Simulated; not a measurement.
**ScRu2 (element-swapped structure): how the settings move a single-point run**

Aim: see which settings change the result for ScRu2 (element-swapped structure), by how much, and at what cost.

Method: reference: DFT PBE, plane waves, PAW, scalar-relativistic, no spin polarisation.

### Step 1. Starting point

Symmetry: I4/mmm, No. 139, tetragonal system. Conventional cell: a = 3.140 Å, b = 3.140 Å, c = 11.035 Å, α = 90.00°, β = 90.00°, γ = 90.00°. Ru (site symmetry 4mm) has 4 Sc at 2.84 Å and 8 Ru at 2.98 to 3.14 Å as nearest neighbours. Sc (site symmetry 4/mmm) is surrounded by 8 Ru at 2.84 Å and 4 Sc at 3.14 Å.

As a file:

```
Ru Sc
1.0
     0.00000    3.13962    0.00000
     3.13962    0.00000    0.00000
     1.56981    1.56981   -5.51736
Ru Sc
2 1
Direct
  0.34000 0.34000 0.32000
  0.66000 0.66000 0.68000
  0.00000 0.00000 0.00000
```

### Step 2. The reference run

input.yaml reads:

```yaml
crystal:
  lattice:
    - [0.0, 3.139616, 0.0]
    - [3.139616, 0.0, 0.0]
    - [1.569808, 1.569808, -5.517356]
  atoms:
    - { symbol: Ru, position: [0.34, 0.34, 0.32] }
    - { symbol: Ru, position: [0.66, 0.66, 0.68] }
    - { symbol: Sc, position: [0.0, 0.0, 0.0] }
  symmetry: { tolerance: 0.0003 }
kpoints:
  mp_grid: { grid: [6, 6, 6], shift: [0, 0, 0] }
magnetization:
  spin_polarized: false
scf:
  occupations: { method: fermi_dirac }
hamiltonian:
  pseudopotentials: { kind: paw }
  xc: pbe
basis:
  ecutwfc: 420
output:
  forces: true
  stress: true
  eigenvalues: true
```

Command:

```
$ dft run input.yaml --threads 1 --pin off --max-ram 2560MiB --backend cpu --events-out ev --progress --plain --runs-dir out
```

### Step 3. Changed: eigensolver.kind davidson, accuracy low

input.yaml, as its differences from that of step 2:

```diff
@@ -16,2 +16,3 @@
   occupations: { method: fermi_dirac }
+  eigensolver: { kind: davidson }
 hamiltonian:
@@ -25 +26,2 @@
   eigenvalues: true
+accuracy: low
```

### Step 4. Changed: ecutwfc 700 eV

input.yaml, as its differences from that of step 2:

```diff
@@ -20,3 +20,3 @@
 basis:
-  ecutwfc: 420
+  ecutwfc: "700 eV"
 output:
```

### Step 5. Variant: lower_state_search light

input.yaml, as its differences from that of step 2:

```diff
@@ -16,2 +16,3 @@
   occupations: { method: fermi_dirac }
+  lower_state_search: light
 hamiltonian:
@@ -25 +26,5 @@
   eigenvalues: true
+  write_density: true
+  write_potential: true
+  elf: true
+  volumetric_format: npy
```

### Step 6. Changing settings: chi_scale 0.3, pseudopotentials.source jth, hubbard.sites [{species: Sc, l: d, u_eff: 3.0}], hubbard.double_counting fll

input.yaml, as its differences from that of step 2:

```diff
@@ -16,5 +16,7 @@
   occupations: { method: fermi_dirac }
+  initial_density: { chi_scale: 0.3 }
 hamiltonian:
-  pseudopotentials: { kind: paw }
+  pseudopotentials: { kind: paw, source: jth }
   xc: pbe
+  hubbard: { sites: [{ species: Sc, l: d, u_eff: 3.0 }], double_counting: fll }
 basis:
@@ -25 +27,5 @@
   eigenvalues: true
+  write_density: true
+  write_potential: true
+  elf: true
+  volumetric_format: npy
```

What does the calculation give? Wanted: for each run, ending; energy change; pressure; gap; force.

The runs gave:

| run | ending | energy change | pressure (GPa) | gap (eV) | force (eV/Å) | cycles | time |
| --- | --- | --- | --- | --- | --- | --- | --- |
| reference | converged | 0 | -17.5 | 0.00 | 1.43 | 6 | 1.5 s |
| 1: eigensolver.kind davidson, accuracy low | converged | 0.0 meV/atom | -17.5 | 0.00 | 1.43 | 6 | 1.8 s |
| 2: ecutwfc 700 eV | converged | -1.9 meV/atom | -17.5 | 0.00 | 1.43 | 6 | 2.9 s |
| 3: lower_state_search light | converged | 0.0 meV/atom | -17.5 | 0.00 | 1.43 | 6 | 2.3 s |
| 4: chi_scale 0.3, pseudopotentials.source jth, hubbard.sites [{species: Sc, l: d, u_eff: 3.0}], hubbard.double_counting fll | converged | not comparable | -14.5 | 0.00 | 1.64 | 12 | 3.6 s |

Times don't compare one to one where runs were asked for different outputs or read a saved state (see the inputs); cycles may leave out searches for a lower state.

Residual by cycle in the longest SCF loop of each run; runs are numbered as in the table. The quantity is the density residual dr2, in eV.

| cycle | reference | run 1 | run 2 | run 3 | run 4 |
| --- | --- | --- | --- | --- | --- |
| 1 | 0.0211 | 0.0206 | 0.0213 | 0.0211 | 847 |
| 2 | 0.00719 | 0.00805 | 0.00716 | 0.00719 | 72.3 |
| 3 | 2.9e-4 | 1.5e-4 | 3.0e-4 | 2.9e-4 | 18 |
| 4 | 7.1e-6 | 1.9e-5 | 7.6e-6 | 7.1e-6 | 3.7 |
| 5 | 8.7e-7 | 1.0e-6 | 9.3e-7 | 8.7e-7 | 0.324 |
| 6 | 3.4e-8 | 8.3e-8 | 3.7e-8 | 3.4e-8 | 0.365 |
| 7 | - | - | - | - | 0.0454 |
| 8 | - | - | - | - | 0.00571 |
| 9 | - | - | - | - | 3.2e-4 |
| 10 | - | - | - | - | 3.5e-6 |
| 11 | - | - | - | - | 3.5e-7 |
| 12 | - | - | - | - | 2.9e-8 |

What this shows: Of the converged runs whose energies compare with the reference's, «ecutwfc 700 eV» moves the energy most (-1.9 meV/atom). Run 4 ran under the cutoff that the potentials recommend, as the log warns, so basis error is mixed into its values, and swamps them where the cutoff is far short. A changed U is a change of model: its shifts are not errors of convergence. The structure is not at rest: the sound run finds -18 GPa, so these are no properties of the relaxed crystal. 

The reference has limits of its own: it is run without spin, though an odd electron count or open d shells could carry moments; its mesh is coarse for a cell with so small a gap or none; the structure is made up and not relaxed.

Cost: 5 timed runs behind this (inputs of 3 atoms) took 1.5 to 3.6 s of wall time each (median 2.3 s), on one thread of Intel Xeon 6975P-C (Granite Rapids). The hosts were shared with other jobs. The program was a development build.
